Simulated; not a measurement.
**BN: a prediction, then the measurements**

Theory: DFT PBE, scalar-relativistic, plane waves, PAW.

Plane waves to 420 eV, a k mesh through Γ of 12×12×4 on the computed 4-atom cell and Gaussian smearing (0.02 eV); no spin polarisation.

Relaxed structure:

```xyz
4
Lattice="2.5122 0.0000 0.0000 -1.2561 2.1756 0.0000 0.0000 0.0000 8.3341" Properties=species:S:1:pos:R:3 pbc="T T T"
B     1.2561    0.7252    2.0835
B     0.0000    1.4504    6.2505
N     0.0000    1.4504    2.0835
N     1.2561    0.7252    6.2505
```

| Quantity | Value |
| --- | --- |
| Space group | P6_3/mmc (No. 194) |
| Volume per atom | 11.39 Å³ |
| Formation energy from the elements' standard states (uncorrected) | -1.252 eV/atom |
| Kohn–Sham band gap | 4.40 eV |
| Orbital (Löwdin) character of the top 1 eV of the valence band | N 2p 88 %, B 2p 11 % |
| Orbital (Löwdin) character of the lowest 1 eV of the conduction band | B 2p 79 %, N 2p 10 %, unprojected 8 % |
| Bader charge by site (e) | B (2 in the cell) 2.22, N (2 in the cell) -2.22 |

The cell holds layers, chains or molecules and no dispersion correction was added, so their binding is poorly described.

**Against measurements.**

A measured lattice constant a of BN is 2.5072 Å (297 K; a printed reference work (data compilation)); the calculated 2.512 Å exceeds it by 0.2 %. The calculation is for 0 K without zero-point motion.

The cell was relaxed from a distorted copy of a database structure. Kohn–Sham gaps at this level usually fall short of measured ones. Löwdin shares on free-atom orbitals overweight diffuse shells in the empty bands.

Wall-clock times with 4 atoms in the input, where recorded: PBE cell relaxation, 4.9 s; PBE single point, 49 s. They ran on one thread of Intel Xeon at 2.7 GHz. Launch command: `dft run input.yaml --threads 1 --pin off --max-ram 2560MiB --backend cpu --events-out ev --progress --plain --runs-dir out`. Each time covers all that its run computed. The hosts were shared, and the program was a development build.
